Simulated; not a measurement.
The calculation used DFT PBE, scalar-relativistic, plane waves, PAW. The final run on the 2-atom cell used 420 eV, a Γ-centred 18×18×1 mesh, 0.10 eV smearing and no spin polarisation.

Formation energies are uncorrected and count from the elements' standard states at the same level.

Task: Give a relaxed trial structure of a two-dimensional metal that holds F and 1 more element, with a formation energy near −2.44 eV/atom and about 6.0 Å² per atom, in a cell of 2 atoms.

Result: CaF, layer group p3m1 (No. 69). The sheet is periodic along a and b; c holds vacuum. Ca at height 0.87 Å has 3 F at 2.32 Å; F at height 0.00 Å has 3 Ca at 2.32 Å.

```
Ca F
1.0
     3.72497    0.00000    0.00000
    -1.86248    3.22592    0.00000
     0.00000    0.00000   25.52766
Ca F
1 1
Direct
  0.66667 0.33333 0.31075
  0.00000 0.00000 0.27684
```

- Area per atom: 6.01 Å²
- Thickness between the outermost nuclei: 0.87 Å
- Energy over the elements: −2.44 eV/atom
- Gap on the 18×18×1 mesh of the 2-atom cell: 0 eV (a metal)

The structure comes from a generated guess, relaxed at this level; another structure or a mixture of phases may lie lower. Other answers may fit too; this one was computed.

An odd number of electrons in the primitive cell allows no gap without spin; a larger cell or a magnetic state could open one. A structure relaxed within its symmetry needn't be a true minimum.

Wall times with 2 atoms in the input, where recorded: PBE single point, 6.1 s; PBE cell relaxation (3 runs), 46 to 89 s each. They ran on one thread of Arm Neoverse V1. Launch command: `dft run input.yaml --threads 1 --pin off --max-ram 2048MiB --backend cpu --events-out ev --progress --plain --runs-dir out`. This isn't a like-for-like benchmark. The hosts were shared with other jobs. The program was a development build.
